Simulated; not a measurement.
The calculation used DFT PBE, scalar-relativistic, plane waves, PAW. Settings: cutoff 420 eV, Γ-centred meshes spaced at most about 0.3 Å⁻¹, and about 0.25 Å⁻¹ or finer for metals (2π included), Gaussian smearing. No spin polarisation.

All energies are static (0 K, no zero-point motion).

Compare these two cells of Na₂ZnCu₄, each relaxed at this level.

A. Space group P6/mmm (No. 191), hexagonal, a = 4.148 Å, c = 10.144 Å. Na has 6 Cu at 3.07 Å and 1 Zn at 3.16 Å; Zn has 12 Cu at 2.70 Å and 2 Na at 3.16 Å; Cu has 4 Cu at 2.39–2.48 Å, 3 Zn at 2.70 Å and 3 Na at 3.07 Å.

B. Space group P6/mmm (No. 191), hexagonal, a = 5.117 Å, c = 5.036 Å. Na is surrounded by 9 Cu at 2.92–2.95 Å and 3 Na at 2.95 Å; around Zn lie 8 Cu at 2.52–2.56 Å; Cu on a site of symmetry mmm is surrounded by 4 Cu at 2.56 Å, 2 Zn at 2.56 Å and 4 Na at 2.92 Å; Cu on a site of symmetry 6/mmm has 2 Zn at 2.52 Å and 6 Na at 2.95 Å.

Task: Which form is favoured at zero pressure, and by what margin per atom?

Result: A is lower, by 57 meV/atom. A has space group P6/mmm (No. 191), 21.6 Å³/atom and no gap on its mesh; B has space group P6/mmm (No. 191), 16.3 Å³/atom and no gap. Counting all near atoms (those within 1.25 times the shortest distance at each site; a plus sign parts nearer from farther groups; a slash parts the counts of unlike sites), A has Na 7+1, Zn 12+2, Cu 7 and B has Na 12, Zn 8, Cu 2+6/6+4. The lower one is the more open, so pressure narrows the difference. Even the lower one lies +0.14 eV/atom against the reference forms of the elements (uncorrected), so neither is stable at this level. Both come from invented guesses.

Cells relaxed within their symmetry can be saddle points.
